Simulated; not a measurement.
A relaxation computed with an electronic-structure code, from input to last step.

```yaml
crystal:
  lattice:
    - [4.8598152502, 0.0, 0.0]
    - [-2.4299076251, 4.2087234644, 0.0]
    - [0.0, 0.0, 7.812853885]
  atoms:
    - { symbol: Mg, position: [0.0, 0.0, 0.25] }
    - { symbol: Mg, position: [0.0, 0.0, 0.75] }
    - { symbol: Tl, position: [0.3333333333, 0.6666666667, 0.45] }
    - { symbol: Tl, position: [0.6666666667, 0.3333333333, 0.95] }
    - { symbol: Tl, position: [0.3333333333, 0.6666666667, 0.05] }
    - { symbol: Tl, position: [0.6666666667, 0.3333333333, 0.55] }
basis:
  ecutwfc: 420
kpoints:
  mp_grid: { grid: [6, 6, 2] }
hamiltonian:
  xc: pbe
scf:
  occupations: { method: gaussian, width: 0.1 }
  lower_state_search: "off"
output:
  forces: true
  stress: true
  eigenvalues: true
relax:
  adjacent_minimum: "off"
  f_tol: 0.04
  max_steps: 70
  cell: { stress_tol: 0.4 }
```

```bash
dft run input.yaml --threads 1 --pin off --max-ram 2560MiB --backend cpu --events-out ev --progress --plain --runs-dir out
```

These are results of DFT PBE, scalar-relativistic, plane waves, PAW, not measurements.

Of 4 frames 4 are shown, positions in Å and forces in eV/Å; the SCF threshold varies from step to step. Steps run on the plane waves of an earlier cell, with a Pulay correction in the pressure. The basis is chosen afresh for the last frame, the zero of the energies, and at times for earlier ones too; energy and pressure step there, also at an unchanged geometry.

```xyz
6
Lattice="4.8598 0.0000 0.0000 -2.4299 4.2087 0.0000 0.0000 0.0000 7.8129" Properties=species:S:1:pos:R:3:forces:R:3 pbc="T T T" step=1 free_energy_over_end_meV_per_atom=42.69 pressure_GPa=4.34
Mg    0.0000    0.0000    1.9532    0.0000    0.0000    0.0000
Mg    0.0000    0.0000    5.8596    0.0000    0.0000    0.0000
Tl    0.0000    2.8058    3.5158    0.0000    0.0000   -0.1496
Tl    2.4299    1.4029    7.4222    0.0000    0.0000   -0.1496
Tl    0.0000    2.8058    0.3906    0.0000    0.0000    0.1496
Tl    2.4299    1.4029    4.2971    0.0000    0.0000    0.1496
6
Lattice="5.0709 0.0000 0.0000 -2.5355 4.3916 0.0000 0.0000 0.0000 8.0085" Properties=species:S:1:pos:R:3:forces:R:3 pbc="T T T" step=2 free_energy_over_end_meV_per_atom=1.75 pressure_GPa=0.27
Mg    0.0000    0.0000    2.0021    0.0000    0.0000    0.0000
Mg    0.0000    0.0000    6.0063    0.0000    0.0000    0.0000
Tl    0.0000    2.9277    3.5761    0.0000    0.0000    0.0628
Tl    2.5355    1.4639    7.5803    0.0000    0.0000    0.0628
Tl    0.0000    2.9277    0.4281    0.0000    0.0000   -0.0628
Tl    2.5355    1.4639    4.4324    0.0000    0.0000   -0.0628
6
Lattice="5.0674 0.0000 0.0000 -2.5337 4.3885 0.0000 0.0000 0.0000 8.1007" Properties=species:S:1:pos:R:3:forces:R:3 pbc="T T T" step=3 free_energy_over_end_meV_per_atom=0.61 pressure_GPa=0.05
Mg    0.0000    0.0000    2.0252    0.0000    0.0000    0.0000
Mg    0.0000    0.0000    6.0756    0.0000    0.0000    0.0000
Tl    0.0000    2.9256    3.6211    0.0000    0.0000    0.0029
Tl    2.5337    1.4628    7.6715    0.0000    0.0000    0.0029
Tl    0.0000    2.9256    0.4292    0.0000    0.0000   -0.0029
Tl    2.5337    1.4628    4.4796    0.0000    0.0000   -0.0029
6
Lattice="5.0674 0.0000 0.0000 -2.5337 4.3885 0.0000 0.0000 0.0000 8.1007" Properties=species:S:1:pos:R:3:forces:R:3 pbc="T T T" step=4 free_energy_over_end_meV_per_atom=0.00 pressure_GPa=0.04
Mg    0.0000    0.0000    2.0252    0.0000    0.0000    0.0000
Mg    0.0000    0.0000    6.0756    0.0000    0.0000    0.0000
Tl    0.0000    2.9256    3.6211    0.0000    0.0000    0.0030
Tl    2.5337    1.4628    7.6715    0.0000    0.0000    0.0030
Tl    0.0000    2.9256    0.4292    0.0000    0.0000   -0.0030
Tl    2.5337    1.4628    4.4796    0.0000    0.0000   -0.0030
```

The start puts this composition into another compound's structure type, which needn't suit it. At the end the space group is P6_3/mmc (tolerance 0.05 Å).

Time: 23 s on 1 thread of Arm Neoverse V2, on a shared host, peak memory 0.43 GiB.

The k mesh is coarse. Spin–orbit coupling is left out, which can shift energies with elements as heavy as these.